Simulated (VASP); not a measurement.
A run of VASP 6.6.1 is set up as follows.

INCAR

```
PREC = Accurate ; ENCUT = 980
EDIFF = 1E-6 ; ISMEAR = -1
SIGMA = 0.05 ; LREAL = False
LASPH = True ; NELM = 60
ALGO = Fast ; ISIF = 3
LWAVE = False ; LCHARG = False
GGA = PE ; IBRION = 2
NSW = 60 ; EDIFFG = -0.02
```

The input KPOINTS:

```
regular mesh
0
Gamma
  11 11 10
```

File POSCAR:

```
CuO
1.0
    2.8363251100      0.0000000000      0.0000000000
   -1.4181625500      2.4563296000      0.0000000000
    0.0000000000      0.0000000000      2.7681127800
Cu O
1 1
Direct
    0.0000000000      0.0000000000      0.0000000000
    0.6666666667      0.3333333333      0.5000000000
```

Potentials or basis: VASP PAW PBE potentials, release 64 (Cu, O_h).

Run with:

```console
$ cat potpaw_PBE.64/Cu/POTCAR potpaw_PBE.64/O_h/POTCAR > POTCAR
$ mpirun -np 1 vasp_std > vasp.out
```

**Question.** Predict the band gap on the k mesh.

**Answer.** None (metal or under the smearing width).

**Question.** Predict the space group after relaxing (to 0.05 Å).

**Answer.** P-6m2 (No. 187).

**Question.** Predict the relaxed volume.

**Answer.** 9.71 Å³/atom.

The path:
```csv
step,energy change (eV),largest force (eV/Å),pressure (GPa),volume (Å³)
1,0.0000,0.0000,-0.02,19.29
2,-0.0166,0.0000,1.04,19.28
3,-0.0187,0.0000,1.38,19.27
4,-0.0190,0.0000,-0.82,19.52
5,-0.0193,0.0000,-0.19,19.42
```

Caveat: an odd number of electrons without spin polarisation forces a metal; a magnetic or distorted state may lie lower; the run has no spin polarisation; semilocal functionals often make such compounds metallic where correlation or magnetic order opens a gap, which also shifts bond lengths. With open d or f shells a metallic result of PBE can be an artefact of self-interaction; +U or a hybrid may open a gap.

Timing: the PBE cell relaxation behind this (2 atoms in its input) took 82 s (wall time) on one MPI rank of Intel Xeon 6975P-C (Granite Rapids). The host was shared with other jobs, which can slow a run.
